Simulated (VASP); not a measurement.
# SnO₂: electron localisation function

SnO₂, P4_2/mnm (no. 136), 6 atoms in the cell. PBE, electron localisation function; PAW potentials Sn_d, O (PBE set).

## Input

INCAR:
```
SYSTEM = SnO2
PREC = Accurate
ENCUT = 750
EDIFF = 1E-7
ISMEAR = 0
SIGMA = 0.02
LASPH = .True.
LREAL = .False.
ALGO = Normal
NELM = 120
LWAVE = .False.
LCHARG = .False.
NBANDS = 35
GGA = PE
LELF = .True.
NPAR = 1
```

KPOINTS:
```
Automatic mesh
0
Gamma
  8 8 12
  0 0 0
```

POSCAR:
```
SnO2
1.0
    4.7380000000      0.0000000000      0.0000000000
    0.0000000000      4.7380000000      0.0000000000
    0.0000000000      0.0000000000      3.1865000000
Sn O
2 4
Direct
    0.5000000000      0.5000000000      0.5000000000
    0.0000000000      0.0000000000      0.0000000000
    0.8071000000      0.1929000000      0.5000000000
    0.6929000000      0.6929000000      0.0000000000
    0.1929000000      0.8071000000      0.5000000000
    0.3071000000      0.3071000000      0.0000000000
```

Commands:
```
cat potpaw_PBE.64/Sn_d/POTCAR potpaw_PBE.64/O/POTCAR > POTCAR
mpirun -np 4 vasp_std > vasp.out
```

## Result

- Largest ELF farther than 0.7 Å from a nucleus: 0.853

ELF midway between the nearest atoms of each pair of elements:

| Atoms | Distance (Å) | ELF |
|---|---|---|
| Sn-O | 2.052 | 0.367 |

ELF along the shortest bond, outside the cores:

| Distance from the first atom (Å) | ELF |
|---|---|
| 0.62 | 0.194 |
| 0.72 | 0.297 |
| 0.82 | 0.358 |
| 0.92 | 0.369 |
| 1.03 | 0.367 |
| 1.13 | 0.458 |
| 1.23 | 0.621 |
| 1.33 | 0.764 |
| 1.44 | 0.812 |

VASP 6.6.1 took 49 s on 4 cores (Intel Xeon 6975P-C (Granite Rapids)), a shared host.
